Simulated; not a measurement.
**Structures of CaP3: which is lowest?**

Plane-wave DFT with scalar-relativistic PAW potentials, cutoff 420 eV, Γ-centred meshes chosen by cell and gap, Gaussian smearing with energies taken to zero width. Every cell was relaxed (cell and atoms) in a run of its own, within the symmetry of its start. Functional: PBE.

Relaxed structures (starts from databases or built by putting these elements on another compound's sites):
A. Pm-3m, 4 atoms in the computed cell, a = 4.134 Å; sites (symmetry × multiplicity) Ca m-3m × 1, P 4/mm.m × 3; start: built
B. P-1, 8 atoms in the computed cell, a = 5.613 Å, b = 5.710 Å, c = 5.818 Å, α = 103.4°, β = 94.9°, γ = 101.0°; sites (symmetry × multiplicity) Ca 1 × 2, P 1 × 2 + 1 × 2 + 1 × 2; start: built
C. R-3m, 8 atoms in the computed cell, a = 7.864 Å, c = 11.324 Å; sites (symmetry × multiplicity) Ca 3m × 6, P .m × 18; start: built
D. P6_3/mmc, 8 atoms in the computed cell, a = 5.708 Å, c = 6.313 Å; sites (symmetry × multiplicity) Ca -6m2 × 2, P mm2 × 6; start: built

**Question.** Rank them by energy. Could pressure change the order?

**Answer.**
```csv
structure,group,E − E(lowest) (meV/atom),V (Å³/atom),gap on mesh (eV)
B,P-1,0.0,22.05,0.88
C,R-3m,42,25.27,0.78
D,P6_3/mmc,400,22.26,0.00
A,Pm-3m,500,17.66,0.00
```

B is lowest, 42 meV/atom under C. A is denser by 4.40 Å³/atom, so pressure favours it: ΔE/ΔV, with ΔE in eV and 1 eV/Å³ = 160.2 GPa, gives about 18 GPa for equal enthalpy if both cells were rigid; at such pressures compression changes ΔV much, so this is a scale only. Other structures may lie lower than all of these, and vibrations aren't counted.

Time and hardware: 5 timed runs behind this (PBE cell relaxation; inputs of 4 to 8 atoms) needed 13 s to 2.4 min of wall time each (median 80 s), on one thread of Arm Neoverse V1 or Intel Xeon 6975P-C (Granite Rapids). Launch command: `dft run input.yaml --threads 1 --pin off --max-ram 2560MiB --backend cpu --events-out ev --progress --plain --runs-dir out`. The hosts were shared, and the program was a development build.
